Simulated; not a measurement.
Theory: DFT PBE, scalar-relativistic, plane waves, PAW. All cells share a 420 eV cutoff and Γ-centred k meshes spaced about 0.3 Å⁻¹ or finer (0.25 for metals, 2π included). No spin polarisation.

Relaxed forms of Na₂GaCl₃:

Cell 1.

```cif
data_structure
_symmetry_space_group_name_H-M 'Immm'
_symmetry_Int_Tables_number 71
_cell_length_a 4.1048
_cell_length_b 5.8736
_cell_length_c 12.4635
_cell_angle_alpha 90.000
_cell_angle_beta 90.000
_cell_angle_gamma 90.000
_cell_volume 300.50
loop_
_atom_site_label
_atom_site_type_symbol
_atom_site_symmetry_multiplicity
_atom_site_Wyckoff_symbol
_atom_site_fract_x
_atom_site_fract_y
_atom_site_fract_z
_atom_site_occupancy
Na1 Na 4 i 0.50000 0.50000 0.66571 1
Ga1 Ga 2 c 0.50000 0.50000 0.00000 1
Cl1 Cl 2 b 0.50000 0.00000 0.00000 1
Cl2 Cl 4 j 0.00000 0.50000 0.82151 1
```

Cell 2.

```cif
data_structure
_symmetry_space_group_name_H-M 'P-4m2'
_symmetry_Int_Tables_number 115
_cell_length_a 4.0160
_cell_length_b 4.0160
_cell_length_c 10.6261
_cell_angle_alpha 90.000
_cell_angle_beta 90.000
_cell_angle_gamma 90.000
_cell_volume 171.38
loop_
_atom_site_label
_atom_site_type_symbol
_atom_site_symmetry_multiplicity
_atom_site_Wyckoff_symbol
_atom_site_fract_x
_atom_site_fract_y
_atom_site_fract_z
_atom_site_occupancy
Na1 Na 2 g 0.50000 0.00000 0.62514 1
Ga1 Ga 1 b 0.50000 0.50000 0.00000 1
Cl1 Cl 2 g 0.50000 0.00000 0.36114 1
Cl2 Cl 1 a 0.00000 0.00000 0.00000 1
```

Cell 3.

```cif
data_structure
_symmetry_space_group_name_H-M 'P4mm'
_symmetry_Int_Tables_number 99
_cell_length_a 5.1882
_cell_length_b 5.1882
_cell_length_c 9.5833
_cell_angle_alpha 90.000
_cell_angle_beta 90.000
_cell_angle_gamma 90.000
_cell_volume 257.96
loop_
_atom_site_label
_atom_site_type_symbol
_atom_site_symmetry_multiplicity
_atom_site_Wyckoff_symbol
_atom_site_fract_x
_atom_site_fract_y
_atom_site_fract_z
_atom_site_occupancy
Na1 Na 2 c 0.00000 0.50000 0.17882 1
Ga1 Ga 1 a 0.00000 0.00000 0.67367 1
Cl1 Cl 1 a 0.00000 0.00000 0.91231 1
Cl2 Cl 1 a 0.00000 0.00000 0.29636 1
Cl3 Cl 1 b 0.50000 0.50000 0.11304 1
```

Cell 4.

```cif
data_structure
_symmetry_space_group_name_H-M 'P4/mmm'
_symmetry_Int_Tables_number 123
_cell_length_a 3.5481
_cell_length_b 3.5481
_cell_length_c 10.7787
_cell_angle_alpha 90.000
_cell_angle_beta 90.000
_cell_angle_gamma 90.000
_cell_volume 135.69
loop_
_atom_site_label
_atom_site_type_symbol
_atom_site_symmetry_multiplicity
_atom_site_Wyckoff_symbol
_atom_site_fract_x
_atom_site_fract_y
_atom_site_fract_z
_atom_site_occupancy
Na1 Na 2 g 0.00000 0.00000 0.33670 1
Ga1 Ga 1 a 0.00000 0.00000 0.00000 1
Cl1 Cl 2 h 0.50000 0.50000 0.17758 1
Cl2 Cl 1 d 0.50000 0.50000 0.50000 1
```

Problem. Order them by Kohn–Sham gap, widest first, and say which is lowest in energy.

Solution. Gaps on the mesh: 3.19 eV for cell 1, 2.97 eV for cell 4, 2.76 eV for cell 3, 2.01 eV for cell 2. Lowest in energy is cell 1; cell 2 lies 73 meV/atom higher, cell 4 lies 118 meV/atom higher and cell 3 lies 155 meV/atom higher. The lowest form also has the widest gap. Counting Cl atoms around Ga and Na (those within 1.25 times the shortest such distance or 1.15 times the sum of covalent radii; the shortest distance is added where it is long for a bond): cell 1 (Immm, 25.0 Å³/atom) has Na 6, Ga 6 from 2.9 Å; cell 2 (P-4m2, 28.6 Å³/atom) has Na 5, Ga 4 from 2.8 Å; cell 3 (P4mm, 43.0 Å³/atom) has Na 4, Ga 1; cell 4 (P4/mmm, 22.6 Å³/atom) has Na 8, Ga 8 from 3.2 Å.

Gaps are read on each cell's k mesh and can be smaller between its points; Kohn–Sham gaps at this level usually fall short of measured ones. Weakly bound directions are ill-defined at this level, which has no dispersion term (P-4m2, P4mm), and this can change margins and order among such cells. With atoms moved at random, cell 3 (by 155 meV/atom) and cell 4 (by 96 meV/atom) fell into a lower structure and cell 1 came back. Cell 2 had no clear such test and can be a saddle point. Some candidate types were left out of the draw beforehand, so a known form may be missing.

Timing: 4 of the runs behind this (PBE cell relaxation; inputs of 6 atoms) needed 28 s to 3 min of wall time each, on one thread of Arm Neoverse V1. Launch command: `dft run input.yaml --threads 1 --pin off --max-ram 2560MiB --backend cpu --events-out ev --progress --plain --runs-dir out`. The hosts were shared, so the times are rough. The program was a development build.
